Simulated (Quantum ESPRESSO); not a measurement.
# GePd (Pm-3m) in Quantum ESPRESSO: phonons with LDA

Aim: the phonons of GePd with LDA.

All numbers are computed with Quantum ESPRESSO 7.5; they aren't measurements. Logs are shortened: lines on timing, memory, paths and dates and some standing lists are left out, and cuts for length are marked.

## (1) Starting point

It takes space group Pm-3m (No. 221, cubic). The conventional cell has a = 3.172 Å, b = 3.172 Å, c = 3.172 Å, α = 90.00°, β = 90.00°, γ = 90.00°. Ge (site symmetry m-3m) has 8 Pd at 2.75 Å as nearest neighbours. Pd (site symmetry m-3m) is surrounded by 8 Ge at 2.75 Å.

The cell was built by a generator and needn't be a form met in nature.

## (2) Phonons, LDA

pw.in reads:

```
&CONTROL
  calculation = 'scf'
  prefix = 'pwscf'
  outdir = './tmp'
  pseudo_dir = './pseudo'
  tprnfor = .true.
  tstress = .true.
  disk_io = 'low'
/
&SYSTEM
  ibrav = 0
  A = 3.17167
  nat = 2
  ntyp = 2
  ecutwfc = 45
  ecutrho = 360
  nbnd = 22
  occupations = 'smearing'
  smearing = 'mv'
  degauss = 0.01999163
/
&ELECTRONS
  conv_thr = 4d-10
  electron_maxstep = 120
  mixing_beta = 0.5
/
ATOMIC_SPECIES
Ge    72.6300 ge_lda_v1.4.uspp.F.UPF
Pd   106.4200 pd_lda_v1.4.uspp.F.UPF
CELL_PARAMETERS alat
   1.0000000000    0.0000000000    0.0000000000
   0.0000000000    1.0000000000    0.0000000000
   0.0000000000    0.0000000000    1.0000000000
ATOMIC_POSITIONS alat
Ge     0.0000000000    0.0000000000    0.0000000000
Pd     0.5000000000    0.5000000000    0.5000000000
K_POINTS automatic
8 8 8 0 0 0
```

relax.in reads:

```
&CONTROL
  calculation = 'vc-relax'
  prefix = 'pwscf'
  outdir = './tmp'
  pseudo_dir = './pseudo'
  tprnfor = .true.
  tstress = .true.
  disk_io = 'low'
  nstep = 40
  forc_conv_thr = 0.0001
  etot_conv_thr = 1d-06
/
&SYSTEM
  ibrav = 0
  A = 3.17167
  nat = 2
  ntyp = 2
  ecutwfc = 45
  ecutrho = 360
  nbnd = 22
  occupations = 'smearing'
  smearing = 'mv'
  degauss = 0.01999163
/
&ELECTRONS
  conv_thr = 4d-10
  electron_maxstep = 120
  mixing_beta = 0.5
/
&IONS
  ion_dynamics = 'bfgs'
/
&CELL
  cell_dynamics = 'bfgs'
  press = 0
  press_conv_thr = 0.2
/
ATOMIC_SPECIES
Ge    72.6300 ge_lda_v1.4.uspp.F.UPF
Pd   106.4200 pd_lda_v1.4.uspp.F.UPF
CELL_PARAMETERS alat
   1.0000000000    0.0000000000    0.0000000000
   0.0000000000    1.0000000000    0.0000000000
   0.0000000000    0.0000000000    1.0000000000
ATOMIC_POSITIONS alat
Ge     0.0000000000    0.0000000000    0.0000000000
Pd     0.5000000000    0.5000000000    0.5000000000
K_POINTS automatic
8 8 8 0 0 0
```

scf2.in reads:

```
&CONTROL
  calculation = 'scf'
  prefix = 'pwscf'
  outdir = './tmp'
  pseudo_dir = './pseudo'
  tprnfor = .true.
  tstress = .true.
  disk_io = 'low'
/
&SYSTEM
  ibrav = 0
  A = 3.09409341
  nat = 2
  ntyp = 2
  ecutwfc = 45
  ecutrho = 360
  nbnd = 22
  occupations = 'smearing'
  smearing = 'mv'
  degauss = 0.01999163
/
&ELECTRONS
  conv_thr = 1d-13
  electron_maxstep = 120
  mixing_beta = 0.5
  startingpot = 'file'
  startingwfc = 'file'
/
ATOMIC_SPECIES
Ge    72.6300 ge_lda_v1.4.uspp.F.UPF
Pd   106.4200 pd_lda_v1.4.uspp.F.UPF
CELL_PARAMETERS alat
   0.9999999996    0.0000000000    0.0000000000
   0.0000000000    0.9999999996    0.0000000000
   0.0000000000    0.0000000000    0.9999999996
ATOMIC_POSITIONS alat
Ge     0.0000000000    0.0000000000    0.0000000000
Pd     0.4999999998    0.4999999998    0.4999999998
K_POINTS automatic
8 8 8 0 0 0
```

ph.in reads:

```
phonons of GePd
&INPUTPH
  prefix = 'pwscf'
  outdir = './tmp'
  tr2_ph = 1d-18
  fildyn = 'dyn'
  niter_ph = 90
  alpha_mix(1) = 0.4
/
0.0000000000 0.0000000000 0.0000000000
```

dynmat.in reads:

```
&INPUT
  fildyn = 'dyn'
  asr = 'crystal'
  filout = 'dynmat.disp'
  fileig = 'dynmat.eig'
/
```

relax_v0.99.in reads:

```
&CONTROL
  calculation = 'relax'
  prefix = 'pwscf'
  outdir = './tmp'
  pseudo_dir = './pseudo'
  tprnfor = .true.
  tstress = .true.
  disk_io = 'low'
  nstep = 30
  forc_conv_thr = 0.0001
  etot_conv_thr = 1d-06
/
&SYSTEM
  ibrav = 0
  A = 3.08374519
  nat = 2
  ntyp = 2
  ecutwfc = 45
  ecutrho = 360
  nbnd = 22
  occupations = 'smearing'
  smearing = 'mv'
  degauss = 0.01999163
/
&ELECTRONS
  conv_thr = 1d-13
  electron_maxstep = 120
  mixing_beta = 0.5
/
&IONS
  ion_dynamics = 'bfgs'
/
ATOMIC_SPECIES
Ge    72.6300 ge_lda_v1.4.uspp.F.UPF
Pd   106.4200 pd_lda_v1.4.uspp.F.UPF
CELL_PARAMETERS alat
   1.0000000010    0.0000000000    0.0000000000
   0.0000000000    1.0000000010    0.0000000000
   0.0000000000    0.0000000000    1.0000000010
ATOMIC_POSITIONS alat
Ge     0.0000000000    0.0000000000    0.0000000000
Pd     0.5000000005    0.5000000005    0.5000000005
K_POINTS automatic
8 8 8 0 0 0
```

ph_v0.99.in reads:

```
phonons at 0.99 of the volume
&INPUTPH
  prefix = 'pwscf'
  outdir = './tmp'
  tr2_ph = 1d-18
  fildyn = 'dyn_v0.99'
  niter_ph = 90
  alpha_mix(1) = 0.4
/
0.0000000000 0.0000000000 0.0000000000
```

relax_v1.01.in reads:

```
&CONTROL
  calculation = 'relax'
  prefix = 'pwscf'
  outdir = './tmp'
  pseudo_dir = './pseudo'
  tprnfor = .true.
  tstress = .true.
  disk_io = 'low'
  nstep = 30
  forc_conv_thr = 0.0001
  etot_conv_thr = 1d-06
/
&SYSTEM
  ibrav = 0
  A = 3.10437286
  nat = 2
  ntyp = 2
  ecutwfc = 45
  ecutrho = 360
  nbnd = 22
  occupations = 'smearing'
  smearing = 'mv'
  degauss = 0.01999163
/
&ELECTRONS
  conv_thr = 1d-13
  electron_maxstep = 120
  mixing_beta = 0.5
/
&IONS
  ion_dynamics = 'bfgs'
/
ATOMIC_SPECIES
Ge    72.6300 ge_lda_v1.4.uspp.F.UPF
Pd   106.4200 pd_lda_v1.4.uspp.F.UPF
CELL_PARAMETERS alat
   1.0000000014    0.0000000000    0.0000000000
   0.0000000000    1.0000000014    0.0000000000
   0.0000000000    0.0000000000    1.0000000014
ATOMIC_POSITIONS alat
Ge     0.0000000000    0.0000000000    0.0000000000
Pd     0.5000000007    0.5000000007    0.5000000007
K_POINTS automatic
8 8 8 0 0 0
```

ph_v1.01.in reads:

```
phonons at 1.01 of the volume
&INPUTPH
  prefix = 'pwscf'
  outdir = './tmp'
  tr2_ph = 1d-18
  fildyn = 'dyn_v1.01'
  niter_ph = 90
  alpha_mix(1) = 0.4
/
0.0000000000 0.0000000000 0.0000000000
```

Potentials or basis: GBRV 1.5 LDA.

On the command line:

```bash
$ OMP_NUM_THREADS=1 pw.x -in pw.in > pw.out
$ OMP_NUM_THREADS=1 pw.x -in relax.in > relax.out
$ OMP_NUM_THREADS=1 pw.x -in scf2.in > scf2.out
$ OMP_NUM_THREADS=1 ph.x -in ph.in > ph.out
$ OMP_NUM_THREADS=1 dynmat.x -in dynmat.in > dynmat.out
$ OMP_NUM_THREADS=1 pw.x -in relax_v0.99.in > relax_v0.99.out
$ OMP_NUM_THREADS=1 ph.x -in ph_v0.99.in > ph_v0.99.out
$ OMP_NUM_THREADS=1 pw.x -in relax_v1.01.in > relax_v1.01.out
$ OMP_NUM_THREADS=1 ph.x -in ph_v1.01.in > ph_v1.01.out
```

pw.out:

```text
This program is part of the open-source Quantum ESPRESSO suite
     for quantum simulation of materials; please cite
[... 9 lines left out ...]
     --------------------
     sticks:   dense  smooth     PW     G-vecs:    dense   smooth      PW
     Sum        1033     509    169                24837     8733    1575

     Using Slab Decomposition

     bravais-lattice index     =            0
     lattice parameter (alat)  =       5.9936  a.u.
     unit-cell volume          =     215.3082 (a.u.)^3
     number of atoms/cell      =            2
     number of atomic types    =            2
     number of electrons       =        30.00
     number of Kohn-Sham states=           22
     kinetic-energy cutoff     =      45.0000  Ry
     charge density cutoff     =     360.0000  Ry
     scf convergence threshold =      4.0E-10
     mixing beta               =       0.5000
     number of iterations used =            8  plain     mixing
     Exchange-correlation=  SLA  PZ   NOGX NOGC
                           (   1   1   0   0   0   0   0)

     celldm(1)=   5.993588  celldm(2)=   0.000000  celldm(3)=   0.000000
     celldm(4)=   0.000000  celldm(5)=   0.000000  celldm(6)=   0.000000

     crystal axes: (cart. coord. in units of alat)
               a(1) = (   1.000000   0.000000   0.000000 )
               a(2) = (   0.000000   1.000000   0.000000 )
               a(3) = (   0.000000   0.000000   1.000000 )

     reciprocal axes: (cart. coord. in units 2 pi/alat)
               b(1) = (  1.000000  0.000000  0.000000 )
               b(2) = (  0.000000  1.000000  0.000000 )
               b(3) = (  0.000000  0.000000  1.000000 )

     PseudoPot. # 1 for Ge read from file:
     ge_lda_v1.4.uspp.F.UPF
     Pseudo is Ultrasoft + core correction, Zval = 14.0
     Generated by new atomic code, or converted to UPF format
     Using radial grid of  873 points,  6 beta functions with:
                l(1) =   0
                l(2) =   0
                l(3) =   1
                l(4) =   1
                l(5) =   2
                l(6) =   2
     Q(r) pseudized with  8 coefficients,  rinner =    1.400   1.400   1.400
                                                       1.400   1.400

     PseudoPot. # 2 for Pd read from file:
     pd_lda_v1.4.uspp.F.UPF
     Pseudo is Ultrasoft + core correction, Zval = 16.0
     Generated by new atomic code, or converted to UPF format
     Using radial grid of  887 points,  6 beta functions with:
                l(1) =   0
                l(2) =   0
                l(3) =   1
                l(4) =   1
                l(5) =   2
                l(6) =   2
     Q(r) pseudized with  8 coefficients,  rinner =    1.130   1.130   1.130
                                                       1.130   1.130

     atomic species   valence    mass     pseudopotential
     Ge               14.00    72.63000     Ge( 1.00)
     Pd               16.00   106.42000     Pd( 1.00)

     48 Sym. Ops., with inversion, found

   Cartesian axes

     site n.     atom                  positions (alat units)
         1        Ge     tau(   1) = (   0.0000000   0.0000000   0.0000000  )
         2        Pd     tau(   2) = (   0.5000000   0.5000000   0.5000000  )

     number of k points=    35  Marzari-Vanderbilt smearing, width (Ry)=  0.0200
                       cart. coord. in units 2pi/alat
        k(    1) = (   0.0000000   0.0000000   0.0000000), wk =   0.0039062
        k(    2) = (   0.0000000   0.0000000   0.1250000), wk =   0.0234375
        k(    3) = (   0.0000000   0.0000000   0.2500000), wk =   0.0234375
        k(    4) = (   0.0000000   0.0000000   0.3750000), wk =   0.0234375
        k(    5) = (   0.0000000   0.0000000  -0.5000000), wk =   0.0117188
        k(    6) = (   0.0000000   0.1250000   0.1250000), wk =   0.0468750
[... 27 lines left out ...]
        k(   34) = (   0.3750000  -0.5000000  -0.5000000), wk =   0.0234375
        k(   35) = (  -0.5000000  -0.5000000  -0.5000000), wk =   0.0039062

     Dense  grid:    24837 G-vectors     FFT dimensions: (  40,  40,  40)

     Smooth grid:     8733 G-vectors     FFT dimensions: (  25,  25,  25)

     Initial potential from superposition of free atoms

     starting charge      29.4993, renormalised to      30.0000

     negative rho (up, down):  7.090E-02 0.000E+00
     Starting wfcs are   21 randomized atomic wfcs +    1 random wfcs

     Self-consistent Calculation

     iteration #  1     ecut=    45.00 Ry     beta= 0.50
     Davidson diagonalization with overlap
     ethr =  1.00E-02,  avg # of iterations =  3.5

     negative rho (up, down):  6.993E-02 0.000E+00

     total energy              =    -411.20528279 Ry
     estimated scf accuracy    <       1.55554475 Ry

     iteration #  2     ecut=    45.00 Ry     beta= 0.50
     Davidson diagonalization with overlap
     ethr =  5.19E-03,  avg # of iterations =  2.0
[... 69 lines left out ...]
     iteration # 10     ecut=    45.00 Ry     beta= 0.50
     Davidson diagonalization with overlap
     ethr =  1.17E-11,  avg # of iterations =  1.7

     negative rho (up, down):  7.249E-02 0.000E+00

     End of self-consistent calculation

          k = 0.0000 0.0000 0.0000 (  1045 PWs)   bands (ev):

   -35.0014 -35.0014 -35.0014  -9.5059  -9.5059  -9.4546  -9.4546  -9.4546
     3.2224  11.0586  11.0586  12.9577  12.9577  12.9577  17.5579  17.5579
    17.5579  21.3998  24.8076  24.8076  34.4523  34.4523

          k = 0.0000 0.0000 0.1250 (  1093 PWs)   bands (ev):

   -35.0083 -35.0009 -35.0009  -9.5054  -9.4980  -9.4568  -9.4568  -9.4543
     3.4546  11.0500  11.1035  12.7254  12.7254  12.9677  16.1575  18.0310
    18.0310  22.2609  24.6284  26.0060  31.8800  31.8800
[... 67 lines left out ...]
          k = 0.0000 0.3750-0.5000 (  1096 PWs)   bands (ev):

   -35.0440 -35.0366 -34.9945  -9.4910  -9.4785  -9.4712  -9.4687  -9.4266
     6.4891  10.5191  11.6911  11.9240  12.2354  12.4192  13.9046  15.4418
    18.2615  20.8607  26.0025  27.5398  28.9725  29.5059

          k = 0.0000-0.5000-0.5000 (  1092 PWs)   bands (ev):

   -35.0433 -35.0433 -34.9940  -9.4948  -9.4764  -9.4715  -9.4715  -9.4205
     6.6218  11.3633  11.7370  11.7370  12.3257  12.3257  13.7253  14.7824
    17.5313  20.7191  27.2053  27.2053  28.2302  31.2662

          k = 0.1250 0.1250 0.1250 (  1096 PWs)   bands (ev):

   -35.0075 -35.0070 -35.0070  -9.4931  -9.4931  -9.4593  -9.4593  -9.4582
     3.9011  11.1581  11.1581  12.3231  12.6086  12.6086  16.5609  17.1982
    17.1982  24.5376  26.1723  26.1723  28.9556  29.8764
[... 43 lines left out ...]
          k = 0.1250 0.3750-0.5000 (  1096 PWs)   bands (ev):

   -35.0434 -35.0360 -35.0011  -9.4902  -9.4736  -9.4710  -9.4702  -9.4264
     6.6746  10.4818  11.0121  11.8409  12.8024  13.0507  14.0599  15.1304
    18.4251  20.0446  25.1959  25.7324  29.5759  29.8327

          k = 0.1250-0.5000-0.5000 (  1092 PWs)   bands (ev):

   -35.0426 -35.0426 -35.0006  -9.4936  -9.4738  -9.4738  -9.4680  -9.4203
     6.8296  10.9839  10.9839  11.6438  13.3178  13.3178  13.7319  14.3665
    17.5813  20.0559  25.6069  25.6069  29.3500  29.7488

          k = 0.2500 0.2500 0.2500 (  1093 PWs)   bands (ev):

   -35.0211 -35.0204 -35.0204  -9.4723  -9.4706  -9.4706  -9.4625  -9.4625
     5.6212  11.0016  11.0016  12.0334  12.2757  12.2757  15.4262  16.8719
    16.8719  22.9918  25.1095  25.1095  30.0063  30.2720
[... 19 lines left out ...]
          k = 0.2500 0.3750-0.5000 (  1074 PWs)   bands (ev):

   -35.0418 -35.0345 -35.0171  -9.4881  -9.4793  -9.4766  -9.4504  -9.4258
     7.2100  10.2037  10.3363  12.3775  13.1811  13.4672  14.5973  14.8557
    18.9305  19.0511  22.3664  23.7339  27.4512  32.5184

          k = 0.2500-0.5000-0.5000 (  1084 PWs)   bands (ev):

   -35.0411 -35.0411 -35.0165  -9.4908  -9.4792  -9.4792  -9.4479  -9.4199
     7.4496  10.2515  10.2515  12.4018  13.1646  13.7478  14.7804  14.7804
    17.7462  19.1503  23.0931  23.0931  26.2126  33.1717

          k = 0.3750 0.3750 0.3750 (  1094 PWs)   bands (ev):

   -35.0338 -35.0335 -35.0335  -9.4849  -9.4822  -9.4822  -9.4321  -9.4321
     7.5776  10.0622  10.0622  12.8401  13.1447  13.1447  14.2506  17.1455
    17.1455  20.7013  21.2347  21.2347  26.0446  35.6031

          k = 0.3750 0.3750-0.5000 (  1088 PWs)   bands (ev):

   -35.0402 -35.0331 -35.0329  -9.4868  -9.4843  -9.4824  -9.4319  -9.4238
     7.9784   9.9061   9.9174  12.2776  13.1795  13.4343  15.5139  15.8745
    18.6627  19.4278  20.1878  21.7009  24.8530  36.1792

          k = 0.3750-0.5000-0.5000 (  1080 PWs)   bands (ev):

   -35.0396 -35.0396 -35.0323  -9.4880  -9.4846  -9.4846  -9.4277  -9.4195
     8.4650   9.7919   9.7919  11.5265  13.3212  13.7637  16.4920  16.4920
    18.0706  18.6826  20.6664  20.6664  23.5000  37.4452

          k =-0.5000-0.5000-0.5000 (  1088 PWs)   bands (ev):

   -35.0389 -35.0389 -35.0389  -9.4869  -9.4869  -9.4869  -9.4194  -9.4194
     9.6354   9.6354   9.6354  10.0999  13.7703  13.7703  18.3588  18.3588
    18.3588  18.5527  18.5527  18.5527  22.2610  41.6978

     the Fermi energy is    15.2844 ev

!    total energy              =    -411.92119160 Ry
     estimated scf accuracy    <          1.5E-12 Ry
     smearing contrib. (-TS)   =       0.00026414 Ry
     internal energy E=F+TS    =    -411.92145574 Ry

     The total energy is F=E-TS. E is the sum of the following terms:
     one-electron contribution =    -154.72785433 Ry
     hartree contribution      =     105.16611075 Ry
     xc contribution           =     -88.44601154 Ry
     ewald contribution        =    -273.91370062 Ry

     convergence has been achieved in  10 iterations

     negative rho (up, down):  7.249E-02 0.000E+00

     Forces acting on atoms (cartesian axes, Ry/au):

     atom    1 type  1   force =     0.00000000    0.00000000    0.00000000
     atom    2 type  2   force =     0.00000000    0.00000000    0.00000000

     Total force =     0.000000     Total SCF correction =     0.000000

     Computing stress (Cartesian axis) and pressure

     negative rho (up, down):  7.249E-02 0.000E+00
          total   stress  (Ry/bohr**3)                   (kbar)     P=      -99.24
  -0.00067463   0.00000000   0.00000000          -99.24        0.00        0.00
   0.00000000  -0.00067463   0.00000000            0.00      -99.24        0.00
   0.00000000   0.00000000  -0.00067463            0.00        0.00      -99.24

=------------------------------------------------------------------------------=
   JOB DONE.
=------------------------------------------------------------------------------=
```

It took 7.6 min on 1 thread of Intel Xeon Platinum 8375C at 2.90GHz (Ice Lake), shared host; peak memory 0.14 GiB.

Results:

* Free energy: -5604.5446 eV
* Relaxed volume: 14.81 Å³/atom
* Relaxed cell: a = 3.094 Å, b = 3.094 Å, c = 3.094 Å, α = 90.00°, β = 90.00°, γ = 90.00°
* Space group after relaxing (to 0.05 Å): Pm-3m (No. 221)
* Pressure after relaxing: 0.0 GPa
* Band gap on the k mesh: none (metal or under the smearing width)
* Highest phonon frequency at Γ: 121 cm⁻¹

Step by step:
```csv
step,energy change (eV),largest force (eV/Å),pressure (GPa),volume (Å³)
1,0.0000,0.0000,-9.92,31.91
2,-0.0679,0.0000,-3.50,30.32
3,-0.0753,0.0000,0.55,29.52
4,-0.0755,0.0000,-0.02,29.63
5,-0.0755,0.0000,0.00,29.62
```

Final structure:
```
Ge Pd
1.0
     3.09409    0.00000    0.00000
     0.00000    3.09409    0.00000
     0.00000    0.00000    3.09409
Ge Pd
1 1
Cartesian
  0.0000 0.0000 0.0000
  1.5470 1.5470 1.5470
```

Phonon frequencies in cm⁻¹ (negative: imaginary):
```
              q point           frequencies
(0.000, 0.000, 0.000)  -7 -7 -7 121 121 121
```

Mode Grüneisen parameters of phonons at Γ, in order of frequency: n/a, n/a, n/a, 3.94, 3.94, 3.94

Optical modes at Γ, degenerate ones joined:
```
cm⁻¹  components  symmetry  active in
 121           3       T1u         IR
```

Frequencies at 99 % and 101 % of the volume (pressures 1.6 and -1.6 GPa), ions relaxed:
| mode | 99 % (cm⁻¹) | 101 % (cm⁻¹) | Grüneisen parameter |
| --- | --- | --- | --- |
| 4 | 125.8 | 116.2 | 3.94 |
| 5 | 125.8 | 116.2 | 3.94 |
| 6 | 125.8 | 116.2 | 3.94 |

Caveat: the mesh is thin for the phonons of a metal.
